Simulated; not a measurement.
**CdHg3Se4: competing structures**

Computed with DFT PBE, scalar-relativistic, plane waves, PAW. All cells share a 420 eV cutoff and Γ-centred k meshes spaced at most about 0.3 Å⁻¹ (about 0.25 or finer for metals, 2π included). No spin polarisation.

The zero of energy is the elements' standard structures at the same level; no fitted shifts are applied. The references include crystalline Hg.

All energies are static (0 K, no zero-point motion). The comparison covers the computed candidates alone. For metals, differences of a few meV/atom aren't resolved. Spin–orbit coupling, which can matter for Hg, is left out. The reference form of Se is held partly by dispersion forces, which this level lacks.

Invented guesses were relaxed alike, and ends that match in structure were merged. ΔE counts from the first row. Coordination counts Se atoms around Cd and Hg (those within 1.25 times the shortest such distance or 1.15 times the sum of covalent radii). The ends were matched against large subsets of the Crystallography Open Database and the Materials Project, so a missing match doesn't prove that a structure is unreported.

```tsv
#	reached from	type and space group	atoms	Å³/atom	coordination	ΔE (meV/atom)	gap on mesh (eV)	in databases
1	Cd and Hg ordered on zinc blende sites	P-4m2 (No. 115)	8	30.4	Cd 4, Hg 4	0	0.00	no match
2	Cd and Hg ordered on zinc blende sites	P-43m (No. 215)	8	30.4	Cd 4, Hg 4	1	0.00	no match
3	Cd and Hg ordered on zinc blende sites	I-42m (No. 121)	8	30.4	Cd 4, Hg 4	1	0.00	no match
```

The first two are tied within the noise. The first: Space group P-4m2 (No. 115), tetragonal, a = 4.420 Å, c = 12.465 Å. Cd is surrounded by 4 Se at 2.69 Å; around Hg on a site of symmetry 2mm lie 4 Se at 2.71 Å; Hg on a site of symmetry -4m2 is surrounded by 4 Se at 2.71 Å; Se on its first site has 4 Hg at 2.71 Å; Se on its second site has 2 Cd at 2.69 Å and 2 Hg at 2.71 Å. Its energy over the elements is −0.32 eV/atom. A negative formation energy is needed for stability but isn't enough: competing phases decide. An observed structure of this formula, if there is one, may be missing.

```
Cd Hg Se
1.0
     4.41986    0.00000    0.00000
     0.00000    4.41986    0.00000
     0.00000    0.00000   12.46480
Cd Hg Se
1 3 4
Direct
  0.50000 0.50000 0.50000
  0.00000 0.00000 0.74858
  0.50000 0.50000 0.00000
  0.00000 0.00000 0.25141
  0.50000 0.00000 0.87429
  0.00000 0.50000 0.12571
  0.50000 0.00000 0.37735
  0.00000 0.50000 0.62265
```

The second: Space group P-43m (No. 215), cubic, a = 6.244 Å. Cd has 4 Se at 2.69 Å; Hg has 4 Se at 2.71 Å; Se is surrounded by 1 Cd at 2.69 Å and 3 Hg at 2.71 Å. Counting Se atoms around Cd and Hg, the first and the second both have Cd 4, Hg 4. Cells relaxed within their symmetry can be saddle points.

```
CELL_PARAMETERS angstrom
6.24447 0.00000 0.00000
0.00000 6.24447 0.00000
0.00000 0.00000 6.24447
ATOMIC_POSITIONS crystal
Cd 0.00000 0.00000 0.00000
Hg 0.50000 0.00000 0.50000
Hg 0.50000 0.50000 0.00000
Hg 0.00000 0.50000 0.50000
Se 0.75150 0.24850 0.24850
Se 0.75150 0.75150 0.75150
Se 0.24850 0.24850 0.75150
Se 0.24850 0.75150 0.24850
```
